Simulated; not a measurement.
The structure comes from a relaxation in the same program, started in the CdI2 type, and has space group P-3m1. Whether it is a known phase or the ground state wasn't checked.

Below is the log of a run of the program.

```
Ge: projections on atomic orbitals take those of the free atom 1s2 2s2 2p6 3s2 3p6 3d10 4s2 4p2, of charge +0.00 (hamiltonian.pseudopotentials.projection_atoms)
Br: projections on atomic orbitals take those of the free atom 1s2 2s2 2p6 3s2 3p6 3d10 4s2 4p5, of charge +0.00 (hamiltonian.pseudopotentials.projection_atoms)
LAPW: plane waves up to 7.567 Å⁻¹, error target 5.0e-4 eV per atom; small_component_spin mean_spin; Ge in spheres of 1.460 Å, 22 of its electrons in bands, Dirac shells []; Br in spheres of 1.387 Å, 25 of its electrons in bands, Dirac shells []
Engine: dft
Pseudopotentials: kind: all_electron
Pseudopotential: Ge, LAPW, valence charge 22, Koelling and Harmon's equation, gaussian nucleus
Pseudopotential: Br, LAPW, valence charge 25, Koelling and Harmon's equation, gaussian nucleus
Functional definition: PBE
  parameter kappa = 0.804
  parameter beta = 0.06672455060314922
  exchange = pbe_x(kappa = kappa, mu = beta*pi^2/3)
  correlation = pbe_c(beta = beta)
Crystal: 3 atoms, lattice volume = 104.503 Å³
Basis set: ecut = 218.1561402513365 eV, 749 PW (Γ), exchange–correlation at level 2
Bands: 44, of which v1, the nominal top of the filled ones, is band 36 counted from 1 (35 counted from 0)
Symmetry: 12 space group operations
Space group: P-3m1 (ITA 164), of the structure as read, at distance tolerance 4.7e-5 Å
k-points: 112 of 1008
Non-local potential: Ge, projectors of the file, none
Non-local potential: Br, projectors of the file, none
Initial density: superposition of atomic densities (chi_scale 0.1, normalization cell, long waves kept (reshape's long-wave potential 0.72 eV rms))
Initial wavefunctions: plane waves of lowest kinetic energy (no species holds an atomic orbital)
Functional: x = pbe(κ = 0.804, μ = 0.2195149727645171), c = pbe(β = 0.06672455060314922)
iter 1 solved again at ethr=1.06e-3 eV; its pass at ethr=1.00e-1 eV (dr2=7.63e-1 eV) is discarded
SCF iter   1: F=—  HF=-198968.598658 eV  |F-HF|=—  |Δ(HF+E_count)|=         —  Δρ=1.71e-2  dr2=7.62e-1  ethr=1.06e-3  ⟨swp⟩=2.0  Hψ=30862  notcnv=0
preconditioner: auto → Resta (q_TF=auto, 2.564 Å⁻¹)  ε∞=2.1  [insulator: Δε(μ)=2.651 eV  Ē_g=18.621 eV  σ=0.050 eV  W_gap=1.00  n_scr=34 (ndim 8)  ℏωp=19.2 eV  f_vac=0.328  D(μ)=0.00/eV (n_scr^D=0)  ε∞_Penn≈2.1]
iter 2 solved again at ethr=7.10e-5 eV; its pass at ethr=1.06e-3 eV (dr2=5.11e-2 eV) is discarded
SCF iter   2: F=—  HF=-198968.360428 eV  |F-HF|=—  |Δ(HF+E_count)|=   2.38e-1  Δρ=5.79e-3  dr2=5.11e-2  ethr=7.10e-5  ⟨swp⟩=2.0  Hψ=25505  notcnv=0
SCF iter   3: F=—  HF=-198968.361521 eV  |F-HF|=—  |Δ(HF+E_count)|=         —  Δρ=3.66e-3  dr2=2.23e-2  ethr=7.10e-5  ⟨swp⟩=2.0  Hψ=14856  notcnv=0
the basis was enlarged: its passes take 59.1 KiB over the memory plan, 1 of 1 planned eigensolver slots
SCF iter   4: F=—  HF=-198968.366711 eV  |F-HF|=—  |Δ(HF+E_count)|=   5.19e-3  Δρ=7.22e-4  dr2=6.60e-4  ethr=3.10e-5  ⟨swp⟩=2.0  Hψ=14841  notcnv=0
SCF iter   5: F=—  HF=-198968.366915 eV  |F-HF|=—  |Δ(HF+E_count)|=   2.04e-4  Δρ=1.93e-4  dr2=5.07e-5  ethr=9.17e-7  ⟨swp⟩=3.0  Hψ=14795  notcnv=0
SCF iter   6: F=—  HF=-198968.366964 eV  |F-HF|=—  |Δ(HF+E_count)|=   4.85e-5  Δρ=6.94e-5  dr2=7.01e-6  ethr=7.03e-8  ⟨swp⟩=3.0  Hψ=14922  notcnv=0
SCF iter   7: F=—  HF=-198968.366972 eV  |F-HF|=—  |Δ(HF+E_count)|=   8.34e-6  Δρ=3.16e-5  dr2=1.47e-6  ethr=9.74e-9  ⟨swp⟩=3.0  Hψ=14915  notcnv=0
SCF iter   8: F=—  HF=-198968.366975 eV  |F-HF|=—  |Δ(HF+E_count)|=   3.13e-6  Δρ=8.46e-6  dr2=1.26e-7  ethr=2.04e-9  ⟨swp⟩=3.0  Hψ=15163  notcnv=0
SCF iter   9: F=-198968.366975 eV  HF=-198968.366975 eV  |F-HF|=1.47e-8  |Δ(HF+E_count)|=   2.93e-7  Δρ=1.84e-6  dr2=5.62e-9  ethr=1.75e-10  ⟨swp⟩=3.0  Hψ=15241  notcnv=0
SCF 1 converged in 9 iterations: F = -198968.366975 eV  dr2 = 5.62e-9
NSCF: frozen V_eff on 65 k-points
SCF converged after 9 iterations
Free energy (F): -198968.366975 eV
Harris-Foulkes:  -198968.366975 eV  (|F-HF|=1.47e-8)
Internal energy: -198968.366975 eV  (E = F + TS)
E sigma→0 (E₀):  -198968.366975 eV
Fermi energy:    4.592017 eV
--- Per-component energies (eV) ---
  E_band       = -5193.657699
  E_kinetic    = 203730.447486
  E_xc         = -7190.236877
  E_electrostatic = -395508.577585  (all electrons and nuclei)
  E_smearing   = -0.000000  (= −TS)
  E_closure    = 0.000000  (closes the sum)
  E_atoms      = -198958.855755  (free atoms, spherical and without spin; not in F)
  Σ components = -198968.366975   (vs F -198968.366975, Δ=0.00e0)
  Basis errors (estimates in eV, not in F): energy 2.4e-4 per atom: plane waves 2.2e-4 (1.2e-4 summed), levels above the bands 1.2e-76, relativity 4.5e-8, radial functions 2.2e-5, core shells 7.7e-10; eigenvalues (radial functions only) 1.3e-6; not estimated: angular momenta, meshes, grids; target (lapw.basis_error) 5.0e-4; muffin-tin radii Ge 1.460 Å, Br 1.387 Å
--- Forces (eV/Å), atoms counted from 1 ---
  atom   1  Ge     0.00000000    -0.00000000     0.00000000
  atom   2  Br     0.00000000     0.00000000    -0.00015495
  atom   3  Br    -0.00000000    -0.00000000     0.00015495
  max |Σ_I F_I| component: 2.31e-18 eV/Å
--- Stress (GPa, compression-positive) ---
       -0.002289       0.000000      -0.000000
        0.000000      -0.002289       0.000000
       -0.000000       0.000000      -0.004002
  P = ⅓ Tr σ = -0.0029 GPa (-0.029 kbar)
--- Band table (eV; the first three rows and the last of 112) ---
  k-point 0: bands = ["-227.6977", "-227.6977", "-163.1138", "-163.1138", "-163.1138", "-163.1138", "-163.1115", "-163.1115", "-159.7551", "-106.8896", "-106.8860", "-106.8860", "-56.4081", "-56.4081", "-56.4081", "-56.4081", "-56.4063", "-56.4063", "-56.4062", "-56.4062", "-56.4054", "-56.4054", "-20.6295", "-20.6278", "-20.6278", "-20.6265", "-20.6265", "-10.9546", "-10.4245", "-3.2475", "2.0146", "2.0146", "2.0656", "2.1355", "2.1355", "2.6101", "5.7557", "6.9018", "6.9018", "9.9420", "12.0462", "12.4780", "12.4780", "13.3941"]
  k-point 1: bands = ["-227.6977", "-227.6977", "-163.1138", "-163.1138", "-163.1138", "-163.1138", "-163.1115", "-163.1115", "-159.7551", "-106.8896", "-106.8860", "-106.8860", "-56.4081", "-56.4081", "-56.4081", "-56.4081", "-56.4063", "-56.4063", "-56.4062", "-56.4062", "-56.4054", "-56.4054", "-20.6295", "-20.6278", "-20.6278", "-20.6265", "-20.6265", "-10.9507", "-10.4295", "-3.2379", "1.9483", "2.0117", "2.0117", "2.1391", "2.1391", "2.7285", "5.7320", "6.8969", "6.8969", "10.0474", "11.9788", "12.4518", "12.4518", "13.4284"]
  k-point 2: bands = ["-227.6977", "-227.6977", "-163.1138", "-163.1138", "-163.1138", "-163.1138", "-163.1115", "-163.1115", "-159.7551", "-106.8896", "-106.8860", "-106.8860", "-56.4081", "-56.4081", "-56.4081", "-56.4081", "-56.4063", "-56.4063", "-56.4062", "-56.4062", "-56.4054", "-56.4054", "-20.6295", "-20.6278", "-20.6278", "-20.6265", "-20.6265", "-10.9419", "-10.4410", "-3.2161", "1.7647", "2.0058", "2.0058", "2.1466", "2.1466", "2.9150", "5.6787", "6.8858", "6.8858", "10.3285", "11.8036", "12.3963", "12.3963", "13.2484"]
  k-point 111: bands = ["-227.6977", "-227.6977", "-163.1138", "-163.1138", "-163.1138", "-163.1138", "-163.1115", "-163.1115", "-159.7551", "-106.8896", "-106.8860", "-106.8860", "-56.4081", "-56.4081", "-56.4081", "-56.4081", "-56.4063", "-56.4062", "-56.4062", "-56.4062", "-56.4054", "-56.4054", "-20.6300", "-20.6300", "-20.6271", "-20.6250", "-20.6250", "-10.2930", "-10.2930", "-3.8102", "0.0304", "0.0304", "0.4231", "1.9627", "1.9627", "3.3372", "7.3932", "7.3932", "8.0229", "11.7457", "12.2983", "12.2983", "12.5897", "13.1475"]
--- Löwdin populations: 3 sites ---
  site symbol       q [e]
     0     Ge     31.6202
     1     Br     35.1507
     2     Br     35.1507
  spilling = 0.000769 (of n_electrons = 102.000000)
```

The cell and starting positions:

```
CELL_PARAMETERS angstrom
4.07077 0.00000 0.00000
-2.03538 3.52539 0.00000
0.00000 0.00000 7.28192
ATOMIC_POSITIONS crystal
Ge 0.00000 0.00000 0.00000
Br 0.33333 0.66667 0.22050
Br 0.66667 0.33333 0.77950
```

Parts of the input that the log doesn't repeat:

```yaml
  band_path:
    path:
      - [0.0, 0.0, 0.0]
      - [0.5, 0.0, 0.0]
      - [0.3333333333, 0.3333333333, 0.0]
      - [0.0, 0.0, 0.0]
      - [0.0, 0.0, 0.5]
      - [0.5, 0.0, 0.5]
      - [0.3333333333, 0.3333333333, 0.5]
      - [0.0, 0.0, 0.5]
      - [0.5, 0.0, 0.5]
    npoints: 8
output:
  forces: true
  stress: true
  eigenvalues: true
  populations: true
  dos: { projected: true, de: 0.2, e_range: [-14, 8] }
```

Write the input that produced this log.


```yaml
crystal:
  lattice:
    - [4.0707678781, 0.0, 0.0]
    - [-2.0353839391, 3.5253883954, 0.0]
    - [0.0, 0.0, 7.2819200015]
  atoms:
    - { symbol: Ge, position: [0.0, 0.0, 0.0] }
    - { symbol: Br, position: [0.3333333333, 0.6666666667, 0.2205045608] }
    - { symbol: Br, position: [0.6666666667, 0.3333333333, 0.7794954392] }
kpoints:
  mp_grid: { grid: [12, 12, 7] }
  band_path:
    path:
      - [0.0, 0.0, 0.0]
      - [0.5, 0.0, 0.0]
      - [0.3333333333, 0.3333333333, 0.0]
      - [0.0, 0.0, 0.0]
      - [0.0, 0.0, 0.5]
      - [0.5, 0.0, 0.5]
      - [0.3333333333, 0.3333333333, 0.5]
      - [0.0, 0.0, 0.5]
      - [0.5, 0.0, 0.5]
    npoints: 8
scf:
  occupations: { method: fermi_dirac, width: 0.05 }
hamiltonian:
  xc: pbe
  pseudopotentials: { kind: all_electron, lapw: { basis_error: 0.0005 } }
output:
  forces: true
  stress: true
  eigenvalues: true
  populations: true
  dos: { projected: true, de: 0.2, e_range: [-14, 8] }
```
This is the input that was run; digits and keys that the log doesn't show could differ in an equivalent one.

Time and hardware: the run behind this (3 atoms in its input) took 1.8 min of wall time on one thread (processor not recorded). The command was `dft run input.yaml --threads 1 --pin off --max-ram 3072MiB --backend cpu --events-out ev --progress --plain --runs-dir out`. The program was a development build.
